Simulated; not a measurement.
**GdSe₂ in the fluorite structure**

Computed with an electronic-structure code (plane waves, PAW, 420 eV cutoff): PBE+U (U_eff = 6 eV on Gd 4f), scalar-relativistic, collinear spin, 8×8×8 k-mesh, Gaussian smearing of 0.05 eV. The datasets are the program's generated set soft_2.

```
CELL_PARAMETERS angstrom
0.00000 3.46255 3.46255
3.46255 0.00000 3.46255
3.46255 3.46255 0.00000
ATOMIC_POSITIONS crystal
Gd 0.00000 0.00000 0.00000
Se 0.25000 0.25000 0.25000
Se 0.75000 0.75000 0.75000
```

This is a trial structure made by placing the elements on a prototype's sites, so it needn't be the stable form.

The geometry is fixed. Moments are started on Gd in several ways. q is the propagation vector of an order in a doubled cell, in units of this cell's reciprocal vectors; doubled cells take an equivalent mesh or are counted from a ferromagnetic run in the same cell, unless said otherwise. Energies count from the first row, the state in which the cell was relaxed.

The starts:
- ferromagnetic
- no spin polarisation
- antiparallel, q = (0, 0, 1/2)
- antiparallel, q = (0, 1/2, 1/2)

Q: Which start ends lowest?

A: None is resolved: all magnetic starts end within 0.4 meV/atom of each other.

```tsv
start	largest typed moment (μB)	ΔE (meV/atom)	gap on the mesh (eV)	P (GPa)	final spin moments (μB)
ferromagnetic	7.73*	0.0	metal	0.0	Gd 7.03; Se -0.06
no spin polarisation	0.00	3606.5	metal	-1.6	none
antiparallel, q = (0, 0, 1/2)	7.00*	-0.4	metal	0.0	Gd 7.04, -7.04
antiparallel, q = (0, 1/2, 1/2)	7.00*	-0.1	metal	0.0	Gd 7.03, -7.03
```

A star marks runs that didn't start from the typed moments alone: they went on from the state of an earlier run.

The row without spin polarisation prices the pairing of the open shell's electrons, in one of several fillings that the shell can take under U, not a magnetic ordering energy.

Only orders that fit these small cells were tried, so the real crystal's order may be another.

Spin–orbit coupling, which matters for such heavy elements, is left out. Site moments are of spin, integrated over atomic spheres. A displaced or strained copy of the relaxed cell lay 1.4 meV/atom lower, so the structure isn't a true minimum at this level, unless the mesh, which matters in a metal, makes it so.

Run times: 7 of the runs behind this (inputs of 3 to 6 atoms) needed 6.1 s to 2.7 min of wall time each (median 29 s), on 2 threads of Arm Neoverse V2. Launch command: `dft run input.yaml --threads 2 --pin off --max-ram 2662MiB --backend cpu --events-out ev --progress --plain --runs-dir out`. The hosts were shared, and the program was a development build.
